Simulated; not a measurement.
# ZnP2: the cost of one run

Method: DFT, r2SCAN, no spin polarisation, plane waves, PAW.

## Step 1: Geometry

Symmetry: P4_2/mnm, No. 136, tetragonal system. The conventional cell has a = 5.279 Å, b = 5.279 Å, c = 3.517 Å, α = 90.00°, β = 90.00°, γ = 90.00°. Around Zn (site symmetry mmm) lie 6 P at 2.26 to 2.29 Å. P (site symmetry m2m) is surrounded by 3 Zn at 2.26 to 2.29 Å.

The coordinates stand in the input below.

It starts from an earlier solution of the starting cell (checkpoint.read).

## Step 2: The walk to rest

input.yaml reads:

```yaml
crystal:
  lattice:
    - [5.279069, 0.0, 0.0]
    - [0.0, 5.279069, 0.0]
    - [0.0, 0.0, 3.517022]
  atoms:
    - { symbol: Zn, position: [0.0, 0.0, 0.0] }
    - { symbol: Zn, position: [0.5, 0.5, 0.5] }
    - { symbol: P, position: [0.303, 0.303, 0.0] }
    - { symbol: P, position: [0.197, 0.803, 0.5] }
    - { symbol: P, position: [0.697, 0.697, 0.0] }
    - { symbol: P, position: [0.803, 0.197, 0.5] }
  symmetry: { tolerance: 0.0003 }
kpoints:
  mp_grid: { grid: [6, 6, 9], shift: [0, 0, 0] }
magnetization:
  spin_polarized: false
scf:
  occupations: { method: gaussian, width: 0.1332 }
  lower_state_search: "off"
hamiltonian:
  pseudopotentials: { kind: paw }
  xc: r2scan
basis:
  ecutwfc: 500
  fft_grid_basis: typed
relax:
  max_steps: 80
  cell: { p_target: 0.0 }
  f_tol: 0.03
output:
  forces: true
  stress: true
  eigenvalues: true
  bader: true
  populations: true
  elf: true
  write_potential: true
  volumetric_format: npy
  dos:
    e_range: [-12, 8]
    de: 0.05
    projected: { site_lists: { P: [P], Zn: [Zn] } }
  write_density: true
checkpoint:
  read: saved_state
```

Started as:

```
$ dft run input.yaml --threads 2 --pin off --max-ram 2560MiB --backend cpu --events-out ev --progress --plain --runs-dir out
```

What time and memory should one allow on 2 threads of Intel Xeon 6975P-C (Granite Rapids), shared host?

About 1.9 min, with a peak of 0.88 GiB.
